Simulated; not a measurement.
**One crystal, many levels of theory: InGaP2 (ordered model alloy, started on the GaP lattice) (Ima2)**

Aim: the gap of InGaP2 (ordered model alloy, started on the GaP lattice) (Ima2) at several levels of theory on one structure, with the time that each takes.

Program: an electronic-structure code. Level of theory: density functionals, hybrids and G0W0, plane waves, PAW. Results are calculated unless marked as measured.

## 1. Starting point

It takes space group Ima2 (No. 46, orthorhombic). Conventional cell: a = 7.936 Å, b = 7.949 Å, c = 11.208 Å, α = 90.00°, β = 90.00°, γ = 90.00°. Nearest to Ga lie 4 P at 2.32 to 2.40 Å. Nearest to In lie 4 P at 2.47 to 2.50 Å. Nearest to In lie 4 P at 2.48 to 2.52 Å. Nearest to Ga lie 4 P at 2.36 to 2.40 Å. Nearest to P lie 1 Ga at 2.32 Å and 3 In at 2.47 to 2.48 Å. Nearest to P lie 2 Ga at 2.36 Å and 2 In at 2.50 Å. It derives from GaP. Farther neighbours are not listed.

The structure was relaxed with LDA. The runs that relaxed it are not among those shown.

The logs state that the PAW files were generated under PBE.

## 2. LDA on the 4×4×4 mesh

Levels along a band path and on the mesh show where this functional puts the band edges.

This step: DFT, LDA, plane waves, PAW; PAW set soft_1.

input.yaml reads:

```yaml
crystal:
  lattice:
    - [-0.0047183935, 5.6039885875, -5.6162220775]
    - [5.6162220775, 5.6039885875, 0.0047183935]
    - [5.611503684, 0.0, -5.611503684]
  atoms:
    - { symbol: Ga, position: [0.0002668062, -0.0007024568, 0.0002178253] }
    - { symbol: In, position: [0.000903567, 0.500903567, -0.000903567] }
    - { symbol: In, position: [0.4994471385, 0.500657247, -5.21927e-05] }
    - { symbol: Ga, position: [0.500055848, 5.5848e-05, -5.5848e-05] }
    - { symbol: In, position: [0.000903567, 0.500903567, 0.499096433] }
    - { symbol: In, position: [0.000657247, -0.0005528615, 0.4999478073] }
    - { symbol: Ga, position: [0.500055848, 5.5848e-05, 0.499944152] }
    - { symbol: Ga, position: [0.4992975432, 0.5002668062, 0.5002178253] }
    - { symbol: P, position: [0.8810838277, 0.3576572874, 0.8806294424] }
    - { symbol: P, position: [0.8643543157, 0.8856951228, 0.8855263617] }
    - { symbol: P, position: [0.3701530773, 0.8894193656, 0.8702137786] }
    - { symbol: P, position: [0.3856951228, 0.3643543157, 0.8644241998] }
    - { symbol: P, position: [0.8643543157, 0.8856951228, 0.3644241998] }
    - { symbol: P, position: [0.8576572874, 0.3810838277, 0.3806294424] }
    - { symbol: P, position: [0.3856951228, 0.3643543157, 0.3855263617] }
    - { symbol: P, position: [0.3894193656, 0.8701530773, 0.3702137786] }
kpoints:
  mp_grid: { grid: [4, 4, 4] }
  band_path:
    path:
      - [[0.0, 0.0, 0.0], [0.5, 0.0, 0.0]]
      - [[0.0, 0.5, 0.0], [0.0, 0.0, 0.0], [0.0, 0.0, 0.5]]
      - [[0.5, 0.5, 0.5], [0.0, 0.0, 0.0]]
    npoints: 10
hamiltonian:
  xc: lda
  pseudopotentials: { kind: paw, paw: { folder: soft_1 }, xc_functional: pbe }
scf:
  occupations: { method: fermi_dirac, width: 0.02 }
  n_extra_bands: 9
output:
  eigenvalues: true
  write_density: true
  write_potential: true
  elf: true
  volumetric_format: npy
```

On the command line:

```console
$ dft run input.yaml --threads 4 --pin off --max-ram 17510MiB --backend cpu --events-out ev --progress --plain --runs-dir out
```

Numbers of over 12 decimals in the logs are rounded to 6 here.

The log of the run:

```text
scf.n_extra_bands = 9 over 72 filled bands (N_el = 144.0): the run solves 81 bands
Engine: dft, aarch64-unknown-linux-gnu
Pseudopotentials: kind: paw
Pseudopotential: Ga, paw, valence charge 13, recommended cutoff 420 eV (normal), soft_1/Ga.paw
Pseudopotential: In, paw, valence charge 13, recommended cutoff 420 eV (normal), soft_1/In.paw
Pseudopotential: P, paw, valence charge 5, recommended cutoff 420 eV (normal), soft_1/P.paw
Functional definition: SPW92
  exchange = slater_x
  correlation = pw_c
Crystal: 16 atoms, lattice volume = 353.521 Å³
Basis set: ecut = 420 eV, 6859 PW (Γ)
Bands: 81, of which v1, the nominal top of the filled ones, is band 72 counted from 1 (71 counted from 0)
Symmetry: 4 space group operations
Space group: Ima2 (ITA 46), of the structure as read, at distance tolerance 7.1e-5 Å
k-points: 18 of 64 (time reversal used)
Non-local potential: Ga, projectors of the file, l = 0: 2, l = 1: 2, l = 2: 3, l = 3: 1
Non-local potential: In, projectors of the file, l = 0: 2, l = 1: 2, l = 2: 2, l = 3: 1
Non-local potential: P, projectors of the file, l = 0: 2, l = 1: 2, l = 2: 1
PAW form: soft (Blöchl's): semilocal exchange-correlation on the pseudo side does not see the compensation charge
PAW frozen core: Ga, regenerated for the run's functional, and the local potential with it (the file was generated under x = pbe(κ = 0.804, μ = 0.219515), c = pbe(β = 0.066725))
PAW frozen core: In, regenerated for the run's functional, and the local potential with it (the file was generated under x = pbe(κ = 0.804, μ = 0.219515), c = pbe(β = 0.066725))
PAW frozen core: P, regenerated for the run's functional, and the local potential with it (the file was generated under x = pbe(κ = 0.804, μ = 0.219515), c = pbe(β = 0.066725))
PAW one-centre angular grid: Ga, 590 points (default); XC on 64 Gauss nodes
PAW one-centre angular grid: In, 590 points (default); XC on 64 Gauss nodes
PAW one-centre angular grid: P, 110 points (default); XC on 64 Gauss nodes
Initial density: superposition of atomic densities (chi_scale 0.1, normalization cell, long waves kept (reshape's long-wave potential 0.02 eV rms))
Initial wavefunctions: pseudopotential atomic-orbital guess
Functional: x = slater, c = lda
SCF iter   1: F=—  HF=-42470.811552 eV  |F-HF|=—  |Δ(HF+E_count)|=         —  Δρ=3.85e-2  dr2=5.94e0  ethr=3.10e-3  ⟨swp⟩=9.4  Hψ=6931  notcnv=0
preconditioner: auto → Resta (q_TF=auto, 2.349 Å⁻¹)  ε∞=4.5  [insulator: Δε(μ)=1.148 eV  Ē_g=12.735 eV  σ=0.020 eV  W_gap=1.00  n_scr=64 (ndim 8)  ℏωp=23.7 eV  f_vac=0.000  D(μ)=0.00/eV (n_scr^D=0)  ε∞_Penn≈4.5]
SCF iter   2: F=—  HF=-42469.360885 eV  |F-HF|=—  |Δ(HF+E_count)|=    1.45e0  Δρ=2.15e-2  dr2=1.43e0  ethr=3.10e-3  ⟨swp⟩=2.7  Hψ=2261  notcnv=0  defer=54
SCF iter   3: F=—  HF=-42469.059418 eV  |F-HF|=—  |Δ(HF+E_count)|=   3.01e-1  Δρ=5.02e-3  dr2=9.96e-2  ethr=9.96e-4  ⟨swp⟩=3.1  Hψ=2883  notcnv=0  defer=54
SCF iter   4: F=—  HF=-42469.001831 eV  |F-HF|=—  |Δ(HF+E_count)|=   5.76e-2  Δρ=2.32e-3  dr2=2.22e-2  ethr=6.91e-5  ⟨swp⟩=3.3  Hψ=2920  notcnv=0  defer=54
SCF iter   5: F=—  HF=-42468.994081 eV  |F-HF|=—  |Δ(HF+E_count)|=   7.75e-3  Δρ=7.81e-4  dr2=2.69e-3  ethr=1.54e-5  ⟨swp⟩=2.1  Hψ=2807  notcnv=0  defer=54
SCF iter   6: F=—  HF=-42468.994843 eV  |F-HF|=—  |Δ(HF+E_count)|=   7.62e-4  Δρ=2.60e-4  dr2=1.99e-4  ethr=1.87e-6  ⟨swp⟩=3.0  Hψ=2914  notcnv=0  defer=54
SCF iter   7: F=—  HF=-42468.994870 eV  |F-HF|=—  |Δ(HF+E_count)|=   2.67e-5  Δρ=3.24e-5  dr2=2.86e-6  ethr=1.38e-7  ⟨swp⟩=2.0  Hψ=2342  notcnv=0  defer=54
SCF iter   8: F=—  HF=-42468.994833 eV  |F-HF|=—  |Δ(HF+E_count)|=   3.67e-5  Δρ=1.95e-5  dr2=9.19e-7  ethr=1.98e-9  ⟨swp⟩=2.4  Hψ=2812  notcnv=0  defer=54
SCF iter   9: F=—  HF=-42468.994833 eV  |F-HF|=—  |Δ(HF+E_count)|=   5.28e-7  Δρ=8.35e-6  dr2=1.86e-7  ethr=6.38e-10  ⟨swp⟩=2.0  Hψ=2700  notcnv=0  defer=54
SCF iter  10: F=-42468.994833 eV  HF=-42468.994833 eV  |F-HF|=7.49e-9  |Δ(HF+E_count)|=   2.40e-8  Δρ=2.20e-6  dr2=2.64e-8  ethr=6.94e-11  ⟨swp⟩=12.9  Hψ=5562  notcnv=0
SCF 1 converged in 10 iterations: F = -42468.994833 eV  dr2 = 2.64e-8
[...]
NSCF: frozen V_eff on 43 k-points
SCF converged after 10 iterations
Free energy (F): -42468.994833 eV
Harris-Foulkes:  -42468.994833 eV  (|F-HF|=7.49e-9)
Internal energy: -42468.994833 eV  (E = F + TS)
E sigma→0 (E₀):  -42468.994833 eV
Fermi energy:    7.597095 eV
--- Per-component energies (eV) ---
  E_band       = -443.712203
  E_kinetic    = 1885.221772
  E_local      = -11995.164489  (includes V_loc(G=0)·N_el)
  E_nonlocal   = 1226.112265
  E_hartree    = 6174.183908
  E_xc         = -1399.852689
  E_vxc        = -1080.803638  (∫ρ·V_xc dr)
  E_paw        = -28177.536716  (= ΣΔE_a)
  E_vpaw       = -2827.441667  (= ΣTr[D̂ρ^β])
  E_aug_tail   = -0.000618  (compensation charges beyond the density's cutoff)
  E_ewald      = -10190.949143
  E_core_change = 8.990877  (= ΣΔE_core)
  E_smearing   = -0.000000  (= −TS)
  E_closure    = -0.000000  (closes the sum)
  Σ components = -42468.994833   (vs F -42468.994833, Δ=0.00e0)
--- Band table (eV; the first three rows and the last of 18) ---
  k-point 0: bands = [... 68 lower, 6.3200, 7.1109, 7.1862, 7.2056, 7.9821, 8.2935, 8.5059, 8.5679, ... 5 higher]
  k-point 1: bands = [... 68 lower, 6.2078, 6.3024, 6.9334, 6.9974, 8.5431, 8.7727, 8.9272, 9.0221, ... 5 higher]
  k-point 2: bands = [... 68 lower, 6.4986, 6.4986, 6.6100, 6.6100, 8.8207, 8.8207, 9.3925, 9.3925, ... 5 higher]
  k-point 17: bands = [... 68 lower, 5.8930, 5.9979, 6.0039, 6.2777, 9.1564, 9.3102, 10.0468, 10.0820, ... 5 higher]
```

Run time: 42 s. Hardware: 4 threads of Arm Neoverse V1, shared host; peak memory 1.5 GiB.

Reading the cycles: dr2 is the Hartree energy of the density residual (eV), the measure of convergence; HF is the Harris–Foulkes estimate of the energy, which meets the free energy F at convergence.

This step gave:

```
filled bands         : 72
gap                  : 0.7765 eV
valence top at       : Γ
conduction bottom at : Γ
least direct gap     : 0.7765 eV
```

Over mesh and path the gap is 0.776 eV, in a supercell, where edges may be folded.

## 3. LDA+SOC on the 4×4×4 mesh

This run has two-component orbitals with spin-orbit coupling.

This step: DFT, LDA with spin-orbit coupling, plane waves, PAW; PAW set soft_1.

input.yaml, as its differences from that of step 2:

```diff
@@ -26,17 +26,18 @@
     path:
-      - [[0.0, 0.0, 0.0], [0.5, 0.0, 0.0]]
-      - [[0.0, 0.5, 0.0], [0.0, 0.0, 0.0], [0.0, 0.0, 0.5]]
-      - [[0.5, 0.5, 0.5], [0.0, 0.0, 0.0]]
-    npoints: 10
+      - [0.0, 0.0, 0.0]
+      - [0.5, 0.0, 0.0]
+      - [0.0, 0.5, 0.0]
+      - [0.0, 0.0, 0.5]
+      - [0.5, 0.5, 0.5]
+    npoints: 1
 hamiltonian:
   xc: lda
-  pseudopotentials: { kind: paw, paw: { folder: soft_1 }, xc_functional: pbe }
+  pseudopotentials: { kind: paw_fr, paw: { folder: soft_1 }, xc_functional: pbe }
 scf:
   occupations: { method: fermi_dirac, width: 0.02 }
-  n_extra_bands: 9
+  n_extra_bands: 18
+magnetization:
+  noncollinear: true
+  spin_orbit: true
 output:
   eigenvalues: true
-  write_density: true
-  write_potential: true
-  elf: true
-  volumetric_format: npy
```

The log of the run:

```text
[...]
non-collinear run that drives no moment, with spin-orbit: no starting moment large enough to seed its density (crystal.atoms[].spin), no starting occupations that ask for one, no magnetisation constraint and no magnetic field, so the semilocal B_xc is pinned to zero
Crystal: 16 atoms, lattice volume = 353.521 Å³
Basis set: ecut = 420 eV, 6859 PW (Γ)
Bands: 162, of which v1, the nominal top of the filled ones, is band 144 counted from 1 (143 counted from 0)
Symmetry: 4 space group operations + 4 with time reversal
[...]
k-points: 18 of 64 (time reversal used)
Projection manifold: j_resolved (fully-relativistic pseudo-atomic orbitals)
[...]
site 7: m = (+0.0000, +0.0000, +0.0000) μB, |m| = 0.0000 μB  (R = 0.96 Å)
[...]
site 12: m = (+0.0000, +0.0000, +0.0000) μB, |m| = 0.0000 μB  (R = 0.97 Å)
  site 13: m = (+0.0000, +0.0000, +0.0000) μB, |m| = 0.0000 μB  (R = 0.96 Å)
  site 14: m = (+0.0000, +0.0000, +0.0000) μB, |m| = 0.0000 μB  (R = 0.97 Å)
  site 15: m = (+0.0000, +0.0000, +0.0000) μB, |m| = 0.0000 μB  (R = 0.99 Å)
Free energy (F): -42476.691145 eV
[...]
Internal energy: -42476.691145 eV  (E = F + TS)
E sigma→0 (E₀):  -42476.691145 eV
Fermi energy:    7.607506 eV
[...]
--- Band table (eV; the first three rows and the last of 18) ---
  k-point 0: bands = [... 140 lower, 7.1879, 7.1879, 7.2312, 7.2312, 7.9817, 7.9817, 8.2926, 8.2926, ... 14 higher]
  k-point 1: bands = [... 140 lower, 6.9100, 6.9110, 7.0105, 7.0178, 8.5419, 8.5428, 8.7704, 8.7723, ... 14 higher]
  k-point 2: bands = [... 140 lower, 6.6194, 6.6194, 6.6292, 6.6292, 8.8190, 8.8190, 8.8193, 8.8193, ... 14 higher]
  k-point 17: bands = [... 140 lower, 6.0220, 6.0220, 6.2753, 6.2753, 9.1542, 9.1542, 9.3075, 9.3075, ... 14 higher]
[key lines of the parts left out:]
SCF converged after 10 iterations
Magnetization: |M| = 0.0000 μB,  M = (+0.0000, +0.0000, +0.0000) μB
```

It took 3.6 min on 4 threads; peak memory 4.8 GiB.

Numbers from this step:

| Item | Value |
| --- | --- |
| gap | 0.7505 eV |
| valence top at | Γ |
| conduction bottom at | Γ |
| least direct gap | 0.7505 eV |

Over mesh and listed points the gap is 0.751 eV, in a supercell, where edges may be folded. LDA+SOC against LDA: 0.751 − 0.776 = −0.025 eV, with the same mesh, set of files (read in its fully relativistic form for the spin-orbit run) and cutoff, and both edges at the same k points. The spin-orbit run sees mesh and listed points alone, so its gap is an upper bound: the coupling can move an edge off these points, the more so as this crystal has no centre of inversion, and the change over the zone, its sign included where it is small, is not known.

## 4. r2SCAN on the 4×4×4 mesh

r2SCAN is a meta-GGA: it depends on the kinetic-energy density as well as on the density and its gradient.

This step: DFT, r2SCAN, plane waves, PAW; PAW set soft_1.

input.yaml, as its differences from that of step 3:

```diff
@@ -33,10 +33,7 @@
 hamiltonian:
-  xc: lda
-  pseudopotentials: { kind: paw_fr, paw: { folder: soft_1 }, xc_functional: pbe }
+  xc: r2scan
+  pseudopotentials: { kind: paw, paw: { folder: soft_1 } }
 scf:
-  occupations: { method: fermi_dirac, width: 0.02 }
-  n_extra_bands: 18
-magnetization:
-  noncollinear: true
-  spin_orbit: true
+  occupations: { method: fixed }
+  n_extra_bands: 9
 output:
```

The log of the run:

```text
[...]
Crystal: 16 atoms, lattice volume = 353.521 Å³
Basis set: ecut = 500 eV, 8949 PW (Γ), exchange–correlation on 240×240×240 points (64 copies of the dense FFT grid, shifted against one another)
Bands: 81, of which v1, the nominal top of the filled ones, is band 72 counted from 1 (71 counted from 0)
Symmetry: 4 space group operations
[...]
k-points: 18 of 64 (time reversal used)
[...]
--- Band table (eV; the first three rows and the last of 18) ---
  k-point 0: bands = [... 68 lower, 6.3750, 7.1990, 7.2696, 7.2853, 8.6563, 8.8520, 9.0813, 9.0886, ... 5 higher]
  k-point 1: bands = [... 68 lower, 6.2598, 6.3580, 7.0090, 7.0723, 9.1075, 9.3075, 9.4122, 9.5430, ... 5 higher]
  k-point 2: bands = [... 68 lower, 6.5612, 6.5612, 6.6750, 6.6750, 9.4022, 9.4022, 9.9018, 9.9018, ... 5 higher]
  k-point 17: bands = [... 68 lower, 5.9361, 6.0436, 6.0497, 6.3369, 9.6433, 9.8053, 10.6124, 10.6326, ... 5 higher]
[key lines of the parts left out:]
SCF converged after 10 iterations
Free energy (F): -43688.466380 eV
Fermi energy:    7.285328 eV
```

The job ended after 40 s (4 threads; peak memory 1.9 GiB).

Numbers from this step:

```yaml
gap: 1.371 eV
valence_top_at: Γ
conduction_bottom_at: Γ
least_direct_gap: 1.371 eV
```

Over mesh and listed points the gap is 1.371 eV, in a supercell, where edges may be folded. r2SCAN against LDA: 1.371 − 0.776 = +0.595 eV. The runs also differ in plane-wave cutoff (420 eV and 500 eV), so how much of this comes from the functional alone is not known.

## 5. HSE06 on the 2×2×2 mesh

HSE06 mixes in a quarter of exact exchange at short range.

This step: DFT, HSE06, plane waves, PAW; PAW set soft_1.

input.yaml, as its differences from that of step 4:

```diff
@@ -23,3 +23,3 @@
 kpoints:
-  mp_grid: { grid: [4, 4, 4] }
+  mp_grid: { grid: [2, 2, 2] }
   band_path:
@@ -33,3 +33,3 @@
 hamiltonian:
-  xc: r2scan
+  xc: hse06
   pseudopotentials: { kind: paw, paw: { folder: soft_1 } }
```

The log of the run:

```text
[...]
davidson cushion auto → on  (no smearing: the cushion is to keep the highest requested band from converging to the state above it; pin scf.eigensolver.cushion to override)
Crystal: 16 atoms, lattice volume = 353.521 Å³
Basis set: ecut = 420 eV, 6859 PW (Γ)
Bands: 81, of which v1, the nominal top of the filled ones, is band 72 counted from 1 (71 counted from 0)
Symmetry: 4 space group operations
[...]
k-points: 5 of 8
[...]
Fermi energy:    7.051516 eV
[...]
--- Band table (eV; the first three rows and the last of 5) ---
  k-point 0: bands = [... 68 lower, 6.0972, 6.9665, 7.0371, 7.0515, 8.8873, 9.0781, 9.2424, 9.2960, ... 5 higher]
  k-point 1: bands = [... 68 lower, 6.3047, 6.3047, 6.4173, 6.4173, 9.6555, 9.6555, 10.1181, 10.1181, ... 5 higher]
  k-point 2: bands = [... 68 lower, 6.1817, 6.1852, 6.5226, 6.5316, 9.4106, 9.9264, 9.9882, 10.0305, ... 5 higher]
  k-point 4: bands = [... 68 lower, 5.6486, 5.7632, 5.7694, 6.0593, 9.9009, 10.0401, 10.8667, 10.9140, ... 5 higher]
[key lines of the parts left out:]
Free energy (F): -43595.251896 eV
```

Wall time 2.1 min (4 threads); peak memory 3.7 GiB.

This step gave:

```yaml
gap: 1.836 eV
valence_top_at: Γ
conduction_bottom_at: Γ
least_direct_gap: 1.836 eV
exact_exchange_fraction: 0.25
```

Over mesh and listed points the gap is 1.836 eV, in a supercell, where edges may be folded. HSE06 against LDA: 1.836 − 0.776 = +1.060 eV. The runs also differ in mesh (4×4×4 and 2×2×2), so how much of this comes from the functional alone is not known.

(Part 1 of 2 ends here.)

[Paths, hosts, dates, memory and timing lines, banners, echoed tables and standing remarks are left out of the program output.]

[Logs are printed without paths, hosts, clocks, repeated set-up lines and the standing remarks that a program may print on its own settings, such as how far it seeks lower states.]

[Runs of the session that timed out or met a known fault of the program may be left out.]

[Cells called generated may have been cut or substituted from an entry of the Crystallography Open Database or the Materials Project.]

[Hosts, paths, dates, database ids (printed as entryN), source tags and the programs' standing remarks are cut or masked in the printed files.]

[Where an RPA ε∞ is given, it is that of the G0W0 mesh and is not shown converged in it. Names of k-points follow the symmetry that the program found, which can be lower than the space group named. Band edges on a path are those of the sampled points; other points can move an edge, and change direct to indirect where valleys lie close.]

[Hybrid gaps are those of their k-mesh and are not shown converged in it.]
